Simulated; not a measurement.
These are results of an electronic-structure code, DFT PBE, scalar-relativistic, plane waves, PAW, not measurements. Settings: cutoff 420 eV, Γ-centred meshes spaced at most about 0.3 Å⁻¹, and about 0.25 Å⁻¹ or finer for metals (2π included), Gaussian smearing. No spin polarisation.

These are static total energies at zero pressure.

Compare these two cells of GeSb4Se, each relaxed at this level.

A.

```cif
data_structure
_symmetry_space_group_name_H-M 'P6/mmm'
_symmetry_Int_Tables_number 191
_cell_length_a 5.3612
_cell_length_b 5.3612
_cell_length_c 6.1544
_cell_angle_alpha 90.000
_cell_angle_beta 90.000
_cell_angle_gamma 120.000
_cell_volume 153.19
loop_
_atom_site_label
_atom_site_type_symbol
_atom_site_symmetry_multiplicity
_atom_site_Wyckoff_symbol
_atom_site_fract_x
_atom_site_fract_y
_atom_site_fract_z
_atom_site_occupancy
Ge1 Ge 1 b 0.00000 0.00000 0.50000 1
Sb1 Sb 4 h 0.33333 0.66667 0.74980 1
Se1 Se 1 a 0.00000 0.00000 0.00000 1
```

B.

```cif
data_structure
_symmetry_space_group_name_H-M 'P-6m2'
_symmetry_Int_Tables_number 187
_cell_length_a 5.9697
_cell_length_b 5.9697
_cell_length_c 5.4915
_cell_angle_alpha 90.000
_cell_angle_beta 90.000
_cell_angle_gamma 120.000
_cell_volume 169.49
loop_
_atom_site_label
_atom_site_type_symbol
_atom_site_symmetry_multiplicity
_atom_site_Wyckoff_symbol
_atom_site_fract_x
_atom_site_fract_y
_atom_site_fract_z
_atom_site_occupancy
Ge1 Ge 1 a 0.00000 0.00000 0.00000 1
Sb1 Sb 1 c 0.33333 0.66667 0.00000 1
Sb2 Sb 3 k 0.67451 0.83726 0.50000 1
Se1 Se 1 e 0.66667 0.33333 0.00000 1
```

**Question.** Which would you expect to be lower, and how large is the difference?

**Answer.** A is lower, by 160 meV/atom. A has space group P6/mmm (No. 191), 25.5 Å³/atom and no gap on its mesh; B has space group P-6m2 (No. 187), 28.2 Å³/atom and no gap. The shortest distance is 3.07 Å (Sb–Sb) in A and 2.91 Å (Sb–Sb) in B. B holds Sb–Sb nets (shortest 2.91 Å); in A the shortest Sb–Sb distance is 3.07 Å, near bonding range too. The denser one is the lower, and pressure would at first widen the difference. Even the lower one lies +0.24 eV/atom against the reference forms of the elements (uncorrected), so neither is stable at this level. In A, Ge has 2 Se at 3.08 Å and 12 Sb at 3.46 Å; around Sb lie 5 Sb at 3.07–3.10 Å, 3 Ge at 3.46 Å and 3 Se at 3.46 Å; Se has 2 Ge at 3.08 Å and 12 Sb at 3.46 Å. In B, around Ge lie 6 Sb at 3.22 Å, 3 Sb at 3.45 Å and 3 Se at 3.45 Å; Sb on a site of symmetry -6m2 has 6 Sb at 3.26 Å, 3 Ge at 3.45 Å and 3 Se at 3.45 Å; Se is surrounded by 3 Ge at 3.45 Å, 3 Sb at 3.45 Å and 12 Sb at 4.06 Å; 1 more site not described. Both come from invented guesses.

These runs have no spin–orbit coupling, which can matter for Sb. Cells relaxed within their symmetry can be saddle points.
